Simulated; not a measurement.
Theory: DFT PBE, scalar-relativistic, plane waves, PAW. Several structures of Al₂OsN₃ were relaxed, and the powder pattern of one of them was computed from 10° to 70° in 2θ (λ = 1.5406 Å; lines under 1 % are left out).

Cu Kα1 powder pattern (kinematic, no thermal factors).
| 2θ (°) | relative intensity |
| --- | --- |
| 21.84 | 100 |
| 29.99 | 30 |
| 32.14 | 65 |
| 35.54 | 13 |
| 39.20 | 11 |
| 44.53 | 20 |
| 48.66 | 51 |
| 51.55 | 21 |
| 51.85 | 8 |
| 55.97 | 12 |
| 57.30 | 13 |
| 62.32 | 8 |
| 64.44 | 5 |
| 67.23 | 11 |
| 69.27 | 18 |

Question: Which structure gives it?
A. Space group R-3m (No. 166), trigonal, a = 5.566 Å, c = 7.572 Å. Al is surrounded by 3 N at 2.02 Å and 1 Os at 2.48 Å; around Os lie 6 N at 2.04 Å and 2 Al at 2.48 Å; around N lie 2 Al at 2.02 Å and 2 Os at 2.04 Å.
B. Space group P4/mmm (No. 123), tetragonal, a = 4.871 Å, c = 4.998 Å. Al has 2 Os at 2.44 Å, 4 N at 3.11 Å, 4 Al at 3.44 Å and 4 N at 3.49 Å; Os is surrounded by 2 N at 1.93 Å and 4 Al at 2.44 Å; N on a site of symmetry 4mm has 1 N at 1.14 Å, 1 Os at 1.93 Å, 1 Os at 3.07 Å, 4 Al at 3.11 Å and 4 N at 3.49 Å; 1 more site not described.
C. Space group P6/mmm (No. 191), hexagonal, a = 5.149 Å, c = 2.644 Å. Around Al lie 6 N at 1.99 Å, 2 Al at 2.64 Å, 3 Al at 2.97 Å and 3 Os at 2.97 Å; Os is surrounded by 2 Os at 2.64 Å, 12 N at 2.89 Å and 6 Al at 2.97 Å; N is surrounded by 4 Al at 1.99 Å, 6 N at 2.57–2.64 Å and 4 Os at 2.89 Å.

Answer: A. Its strongest line, at 2θ = 21.84°, has d = λ/(2 sin θ) = 4.066 Å and is the (1 0 1) reflection of the conventional R-3m cell with a = 5.566 Å, c = 7.572 Å. The others have their strongest lines at 18.2° (B); 19.9° (C).

The cells needn't be stable.
